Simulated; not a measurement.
Computed with an electronic-structure code, DFT PBE, scalar-relativistic, plane waves, PAW. Settings: cutoff 420 eV, Γ-centred meshes spaced at most about 0.3 Å⁻¹, and about 0.25 Å⁻¹ or finer for metals (2π included), Gaussian smearing. No spin polarisation.

All energies are static (0 K, no zero-point motion).

Question: Order these relaxed structures of As2Se by energy, lowest first, with the energy over the lowest of them.
A.

```
CELL_PARAMETERS angstrom
3.73650 0.00000 0.00000
0.00000 3.73650 0.00000
0.00000 0.00000 4.96178
ATOMIC_POSITIONS crystal
As 0.50000 0.00000 0.90338
As 0.00000 0.50000 0.09662
Se 0.00000 0.00000 0.50000
```

B.

```
CELL_PARAMETERS angstrom
3.75507 0.00000 0.00000
0.00000 9.82147 0.00000
0.00000 0.00000 4.92052
ATOMIC_POSITIONS crystal
As 0.50000 0.31476 0.88397
As 0.50000 0.68524 0.88397
As 0.00000 0.81476 0.11603
As 0.00000 0.18524 0.11603
Se 0.50000 0.50000 0.20987
Se 0.00000 0.00000 0.79013
```

Answer: B (0 meV/atom), A (307 meV/atom). Forms: B Pmmn; A P-4m2. Counting Se atoms around As (those within 1.25 times the shortest such distance or 1.15 times the sum of covalent radii): B has As 1; A has As 2. B holds As–As chains (shortest 2.54 Å); in A the shortest As–As distance is 2.81 Å, near bonding range too. Both come from invented guesses. The lowest form computed isn't among them: it has space group P-3m1 (No. 164), 24.1 Å³/atom and lies 37 meV/atom below the best shown.

No dispersion correction is applied, so the spacing and binding between layers, chains or molecules are poorly described (Pmmn), and this can change margins and order among such cells. Cells relaxed within their symmetry can be saddle points. Some types were kept out of the candidates beforehand, so the set may lack a known form.
